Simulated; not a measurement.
Theory: DFT PBE, scalar-relativistic, plane waves, PAW. Settings: cutoff 420 eV, Γ-centred meshes spaced at most about 0.3 Å⁻¹, and about 0.25 Å⁻¹ or finer for metals (2π included), Gaussian smearing. No spin polarisation.

Each guess is relaxed in cell and atoms at zero pressure, on a coarse mesh first where it starts far from rest and then on a converged one. The steps can't lower the symmetry of the start, but it can rise. Energies are static (0 K, no zero-point motion).

Two unrelaxed guesses for ZrGe₄Mo:

A.

```yaml
crystal:
  lattice:
    - [3.10726, 0.00000, 0.00000]
    - [-1.55363, 2.69096, 0.00000]
    - [0.00000, 0.00000, 12.39745]
  atoms:
    - { symbol: Zr, position: [0.66667, 0.33333, 0.50000] }
    - { symbol: Ge, position: [0.33333, 0.66667, 0.62596] }
    - { symbol: Ge, position: [0.00000, 0.00000, 0.87812] }
    - { symbol: Ge, position: [0.00000, 0.00000, 0.12188] }
    - { symbol: Ge, position: [0.33333, 0.66667, 0.37404] }
    - { symbol: Mo, position: [0.66667, 0.33333, 0.00000] }
```

B.

```yaml
crystal:
  lattice:
    - [0.00000, 3.89171, 3.89171]
    - [3.89171, 0.00000, 3.89171]
    - [3.89171, 3.89171, 0.00000]
  atoms:
    - { symbol: Zr, position: [0.00000, 0.00000, 0.00000] }
    - { symbol: Ge, position: [0.37592, 0.37592, 0.87224] }
    - { symbol: Ge, position: [0.37592, 0.87224, 0.37592] }
    - { symbol: Ge, position: [0.37592, 0.37592, 0.37592] }
    - { symbol: Ge, position: [0.87224, 0.37592, 0.37592] }
    - { symbol: Mo, position: [0.75000, 0.75000, 0.75000] }
```

Question: Do they relax into the same structure? If not, which is lower?

Answer: No. A ends lower, by 0.39 eV/atom. A: P-6m2 at 17.3 Å³/atom → P-6m2 at 18.0 Å³/atom; B: F-43m at 19.6 Å³/atom → F-43m at 18.0 Å³/atom. Counting Ge atoms around Mo and Zr (those within 1.25 times the shortest such distance or 1.15 times the sum of covalent radii, 1.27 where that leaves under three), the end of A has Zr 6, Mo 6 and the end of B has Zr 12, Mo 12. End of A. Conventional cell: a = 3.098 Å, c = 12.987 Å. Around Zr lie 6 Ge at 2.91 Å and 6 Zr at 3.10 Å; Ge on its first site has 3 Ge at 2.87 Å, 3 Zr at 2.91 Å and 6 Ge at 3.10 Å; around Mo lie 6 Ge at 2.65 Å and 6 Mo at 3.10 Å; 1 more site not described. End of B. Conventional cell: a = 7.555 Å. Zr has 12 Ge at 3.13 Å and 4 Mo at 3.27 Å; Ge is surrounded by 6 Ge at 2.66–2.68 Å, 3 Mo at 3.13 Å and 3 Zr at 3.13 Å; Mo has 12 Ge at 3.13 Å and 4 Zr at 3.27 Å.

Ends held by symmetry can be saddle points. Neither end is the lowest form computed: that has space group P-3m1 (No. 164) and lies 12 meV/atom below the better end. Some types were kept out of the candidates beforehand, so the set may lack a known form.
